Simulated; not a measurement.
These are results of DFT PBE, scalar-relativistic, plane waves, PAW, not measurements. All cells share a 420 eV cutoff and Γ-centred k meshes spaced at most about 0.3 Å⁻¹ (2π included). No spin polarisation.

These are static total energies at zero pressure.

**Question.** Which of these relaxed structures of Mg2BeS3 is the lowest in energy?
A.

```
Mg Be S
1.0
     3.66472    0.00000    0.00000
    -1.83236    3.17374    0.00000
     0.00000    0.00000   17.96065
Mg Be S
4 2 6
Direct
  0.33333 0.66667 0.58913
  0.00000 0.00000 0.26031
  0.66667 0.33333 0.08913
  0.00000 0.00000 0.76031
  0.66667 0.33333 0.43857
  0.33333 0.66667 0.93857
  0.66667 0.33333 0.32816
  0.00000 0.00000 0.48584
  0.33333 0.66667 0.16200
  0.33333 0.66667 0.82816
  0.00000 0.00000 0.98584
  0.66667 0.33333 0.66200
```

B.

```
Mg Be S
1.0
     3.30337   -5.80728    0.00000
     3.30337    5.80728    0.00000
    -2.02168    0.00000    6.21046
Mg Be S
4 2 6
Direct
  0.41407 0.58347 0.50022
  0.58347 0.41407 0.00022
  0.24225 0.75859 0.99939
  0.75859 0.24225 0.49939
  0.91963 0.07431 0.99489
  0.07431 0.91963 0.49489
  0.04018 0.17156 0.34609
  0.57256 0.74333 0.89270
  0.17156 0.04018 0.84609
  0.74333 0.57256 0.39270
  0.34535 0.88471 0.39171
  0.88471 0.34535 0.89171
```

C.

```
Mg Be S
1.0
     5.79846   -3.34551    0.00000
     5.79846    3.34551    0.00000
     0.00000    0.00000    6.13370
Mg Be S
4 2 6
Direct
  0.48885 0.83408 0.49836
  0.51115 0.16592 0.99836
  0.16592 0.51115 0.49836
  0.83408 0.48885 0.99836
  0.15598 0.84402 0.99547
  0.84402 0.15598 0.49547
  0.16611 0.53401 0.09682
  0.46599 0.83389 0.09682
  0.86910 0.13090 0.14618
  0.83389 0.46599 0.59682
  0.53401 0.16611 0.59682
  0.13090 0.86910 0.64618
```

**Answer.** C. The next of these, B, lies 19 meV/atom higher. Forms: C Cmc2_1; B Cc; A P6_3mc. Counting S atoms around Be and Mg (those within 1.25 times the shortest such distance or 1.15 times the sum of covalent radii, 1.27 where that leaves under three; a plus sign parts nearer from farther groups): C has Mg 4, Be 4; B has Mg 4, Be 4; A has Mg 3+3, Be 1+3. All come from invented guesses.

Cells relaxed within their symmetry can be saddle points. Some types were kept out of the candidates beforehand, so the set may lack a known form.
